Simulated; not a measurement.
# WC (Cmmm): single point with PBE

Aim: the single point of WC with PBE.

Everything below comes from runs of the program. Logs are shortened: lines on timing, memory, paths and dates and some standing lists are left out, and cuts for length are marked.

## Step 1: Starting point

Symmetry: Cmmm, No. 65, orthorhombic system. The conventional cell has a = 3.281 Å, b = 4.236 Å, c = 4.309 Å, α = 90.00°, β = 90.00°, γ = 90.00°. W (site symmetry mmm) has 4 W at 2.68 Å and 8 C at 2.71 to 3.02 Å as nearest neighbours. C (site symmetry mmm) is surrounded by 4 C at 2.68 Å and 8 W at 2.71 to 3.02 Å.

The cell was built by a generator and needn't be a form met in nature.

## Step 2: Single point, PBE

Contents of input.yaml:

```yaml
crystal:
  lattice:
    - [1.64034611, -2.1180379, 0.0]
    - [1.64034611, 2.1180379, 0.0]
    - [0.0, 0.0, 4.3094211]
  atoms:
    - { symbol: W, position: [0.5, 0.5, 0.5] }
    - { symbol: C, position: [0.0, 0.0, 0.0] }
kpoints:
  mp_grid: { grid: [6, 6, 4] }
scf:
  occupations: { method: fermi_dirac, width: 0.03 }
hamiltonian:
  xc: pbe
  pseudopotentials: { kind: all_electron, lapw: { basis_error: 0.002 } }
output:
  forces: true
  stress: true
  eigenvalues: true
```

Potentials or basis: all-electron LAPW, scalar-relativistic.

Launch:

```sh
$ dft run input.yaml --threads 1 --pin off --max-ram 3072MiB --backend cpu --events-out ev --progress --plain --runs-dir out
```

Output:

```text
Warning: RAYON_NUM_THREADS=1 ignored (pool sized by the plan → 1); use --threads N
LAPW: plane waves up to 8.578 Å⁻¹, error target 2.0e-3 eV per atom; small_component_spin mean_spin; C in spheres of 1.339 Å, 6 of its electrons in bands, Dirac shells []; W in spheres of 1.339 Å, 44 of its electrons in bands, Dirac shells [] (how accurate: hamiltonian.pseudopotentials.lapw.basis_error, Limitations)
Engine: dft, x86_64-unknown-linux-gnu
Pseudopotentials: kind: all_electron
Pseudopotential: W, LAPW, valence charge 44, lapw/all_electron/scalar/gaussian/W, Koelling and Harmon's equation, gaussian nucleus
Pseudopotential: C, LAPW, valence charge 6, lapw/all_electron/scalar/gaussian/C, Koelling and Harmon's equation, gaussian nucleus
Functional definition: PBE
  parameter kappa = 0.804
  parameter beta = 0.06672455060314922
  exchange = pbe_x(kappa = kappa, mu = beta*pi^2/3)
  correlation = pbe_c(beta = beta)
Crystal: 2 atoms, lattice volume = 29.945 Å³
Basis set: ecut = 280.35909725925325 eV, 323 PW (Γ), exchange–correlation at level 2
Bands: 30, of which v1, the nominal top of the filled ones, is band 25 counted from 1 (24 counted from 0)
Symmetry: 8 space group operations
Space group: Cmmm (ITA 65), of the structure as read, at distance tolerance 3.1e-5 Å
k-points: 39 of 144
Non-local potential: W, projectors of the file, none
Non-local potential: C, projectors of the file, none
Initial density: superposition of atomic densities (chi_scale 0.1, normalization cell, long waves kept (reshape's long-wave potential 0.00 eV rms))
Initial wavefunctions: plane waves of lowest kinetic energy (no species holds an atomic orbital)
Functional: x = pbe(κ = 0.804, μ = 0.2195149727645171), c = pbe(β = 0.06672455060314922)
iter 1 solved again at ethr=2.55e-3 eV; its pass at ethr=1.00e-1 eV (dr2=1.28e0 eV) is discarded
SCF iter   1: F=—  HF=-440234.014999 eV  |F-HF|=—  |Δ(HF+E_count)|=         —  Δρ=5.46e-2  dr2=1.28e0  ethr=2.55e-3  ⟨swp⟩=2.0  Hψ=7196  notcnv=0
preconditioner: auto → Resta (q_TF=auto, 2.972 Å⁻¹)  ε∞=3.6  [insulator: Δε(μ)=0.106 eV  Ē_g=20.698 eV  σ=0.030 eV  W_gap=0.60  n_scr=18 (ndim 8)  ℏωp=33.2 eV  f_vac=0.000  D(μ)=0.66/eV (n_scr^D=2)  ε∞_Penn≈3.6]
SCF iter   2: F=—  HF=-440234.062232 eV  |F-HF|=—  |Δ(HF+E_count)|=   4.72e-2  Δρ=4.31e-2  dr2=1.97e0  ethr=2.55e-3  ⟨swp⟩=2.2  Hψ=3558  notcnv=0
preconditioner: auto → Kerker (q_TF=auto, 2.972 Å⁻¹)  [metal: Δε(μ)=0.027 eV  Ē_g=21.970 eV  σ=0.030 eV  W_gap=0.22  n_scr=18 (ndim 8)  ℏωp=33.2 eV  f_vac=0.000  D(μ)=2.90/eV (n_scr^D=40)]
SCF iter   3: F=—  HF=-440233.632009 eV  |F-HF|=—  |Δ(HF+E_count)|=   4.30e-1  Δρ=2.08e-2  dr2=1.34e-1  ethr=2.55e-3  ⟨swp⟩=2.0  Hψ=3354  notcnv=0
SCF iter   4: F=—  HF=-440233.594755 eV  |F-HF|=—  |Δ(HF+E_count)|=         —  Δρ=6.31e-3  dr2=1.44e-2  ethr=2.69e-4  ⟨swp⟩=2.0  Hψ=3706  notcnv=0
the basis was enlarged: its passes take 155.9 KiB over the memory plan, 1 of 1 planned eigensolver slots
SCF iter   5: F=—  HF=-440233.595977 eV  |F-HF|=—  |Δ(HF+E_count)|=   1.22e-3  Δρ=2.40e-3  dr2=4.02e-3  ethr=2.89e-5  ⟨swp⟩=2.0  Hψ=3572  notcnv=0
iter 6 solved again at ethr=6.10e-7 eV; its pass at ethr=8.04e-6 eV (dr2=3.05e-4 eV) is discarded
SCF iter   6: F=—  HF=-440233.594405 eV  |F-HF|=—  |Δ(HF+E_count)|=   1.57e-3  Δρ=8.29e-4  dr2=3.04e-4  ethr=6.10e-7  ⟨swp⟩=2.0  Hψ=5923  notcnv=0
SCF iter   7: F=—  HF=-440233.594356 eV  |F-HF|=—  |Δ(HF+E_count)|=   4.84e-5  Δρ=3.33e-4  dr2=4.60e-5  ethr=6.09e-7  ⟨swp⟩=2.2  Hψ=3536  notcnv=0
SCF iter   8: F=—  HF=-440233.594337 eV  |F-HF|=—  |Δ(HF+E_count)|=   1.97e-5  Δρ=2.38e-4  dr2=2.91e-5  ethr=9.20e-8  ⟨swp⟩=2.0  Hψ=3527  notcnv=0
SCF iter   9: F=—  HF=-440233.594328 eV  |F-HF|=—  |Δ(HF+E_count)|=   8.53e-6  Δρ=6.91e-5  dr2=3.03e-6  ethr=5.81e-8  ⟨swp⟩=2.0  Hψ=3527  notcnv=0
SCF iter  10: F=—  HF=-440233.594328 eV  |F-HF|=—  |Δ(HF+E_count)|=   1.37e-7  Δρ=1.69e-5  dr2=1.26e-7  ethr=6.06e-9  ⟨swp⟩=2.0  Hψ=3527  notcnv=0
SCF iter  11: F=-440233.594328 eV  HF=-440233.594328 eV  |F-HF|=9.90e-10  |Δ(HF+E_count)|=   1.08e-8  Δρ=4.88e-6  dr2=8.24e-9  ethr=2.52e-10  ⟨swp⟩=2.0  Hψ=3528  notcnv=0
SCF 1 converged in 11 iterations: F = -440233.594328 eV  dr2 = 8.24e-9
SCF converged after 11 iterations
Free energy (F): -440233.594328 eV
Harris-Foulkes:  -440233.594328 eV  (|F-HF|=9.90e-10)
Internal energy: -440233.588800 eV  (E = F + TS)
E sigma→0 (E₀):  -440233.591564 eV
Entropy (-TS):   -0.005528 eV (-2.764 meV/atom)
Fermi energy:    17.325769 eV
--- Per-component energies (eV) ---
  E_band       = -5356.672117
  E_kinetic    = 492892.080408
  E_xc         = -8971.877222
  E_electrostatic = -924153.791986  (all electrons and nuclei)
  E_smearing   = -0.005528  (= −TS)
  E_closure    = 0.000000  (closes the sum)
  E_atoms      = -440218.421447  (free atoms, spherical and without spin; not in F)
  Σ components = -440233.594328   (vs F -440233.594328, Δ=0.00e0)
  Basis errors (estimates in eV, not in F): energy 3.1e-4 per atom: plane waves 2.5e-4 (1.3e-4 summed), levels above the bands 2.8e-103, relativity 3.0e-8, radial functions 6.4e-5, core shells 5.1e-8; eigenvalues (radial functions only) 2.2e-6; not estimated: angular momenta, meshes, grids; target (lapw.basis_error) 2.0e-3; muffin-tin radii C 1.339 Å, W 1.339 Å
--- Forces (eV/Å), atoms counted from 1 ---
  atom   1  W      0.00000000     0.00000000     0.00000000
  atom   2  C      0.00000000     0.00000000     0.00000000
  max |Σ_I F_I| component: 0.00e0 eV/Å
--- Stress (GPa, compression-positive) ---
      -35.414596       0.000000       0.000000
        0.000000      -1.475025       0.000000
        0.000000       0.000000     -62.975541
  P = ⅓ Tr σ = -33.2884 GPa (-332.884 kbar)
--- Band table (eV; the first three rows and the last of 39) ---
  k-point 0: bands = ["-401.5975", "-401.5591", "-401.5492", "-250.5133", "-216.6464", "-216.6421", "-216.6391", "-216.6118", "-216.5798", "-57.5211", "-21.8467", "-21.2297", "-20.9895", "-11.8144", "-11.7995", "-11.7944", "-11.7931", "-11.7908", "-11.7380", "-11.7031", "4.9704", "11.5799", "13.7379", "14.0409", "19.0222", "19.3360", "19.3478", "19.8536", "19.8814", "20.2181"]
  k-point 1: bands = ["-401.5975", "-401.5591", "-401.5492", "-250.5133", "-216.6464", "-216.6421", "-216.6391", "-216.6118", "-216.5798", "-57.5211", "-21.8503", "-21.2295", "-20.9894", "-11.8145", "-11.7994", "-11.7944", "-11.7931", "-11.7908", "-11.7379", "-11.7031", "5.3738", "10.3769", "13.7505", "14.3596", "17.9038", "19.4678", "19.7080", "20.6616", "20.8111", "21.0282"]
  k-point 2: bands = ["-401.5975", "-401.5591", "-401.5492", "-250.5133", "-216.6464", "-216.6421", "-216.6391", "-216.6118", "-216.5798", "-57.5211", "-21.8538", "-21.2293", "-20.9893", "-11.8146", "-11.7994", "-11.7944", "-11.7931", "-11.7908", "-11.7379", "-11.7031", "5.9360", "9.2480", "13.7632", "14.5380", "17.4438", "19.2648", "19.7523", "20.9253", "21.6566", "23.3807"]
  k-point 38: bands = ["-401.5975", "-401.5591", "-401.5492", "-250.5133", "-216.6464", "-216.6421", "-216.6391", "-216.6118", "-216.5798", "-57.3691", "-22.2022", "-21.8630", "-21.6223", "-11.8128", "-11.8108", "-11.8066", "-11.7898", "-11.7594", "-11.7509", "-11.7152", "9.9082", "11.4876", "12.2247", "14.3682", "17.4478", "18.3047", "19.8918", "20.8599", "21.3505", "23.2222"]
```

Wall time 22 s (1 thread of Intel Xeon at 2.50GHz (Skylake/Cascade Lake), shared host); peak memory 0.33 GiB.

What came out:

```yaml
Free_energy: -440233.5943 eV
Pressure: -33.3 GPa
Band_gap_on_the_k_mesh: none (metal or under the smearing width)
```

Stress tensor (GPa, compression positive):
```
-35.41   0.00   0.00
  0.00  -1.48   0.00
  0.00   0.00 -62.98
```

Caveat: the k mesh is coarse (spacing up to 0.40 Å⁻¹), so the values aren't converged; the k mesh is thin for a metal, which can move the energy by tens of meV per atom; the pressure on the cell as given is tens of GPa.
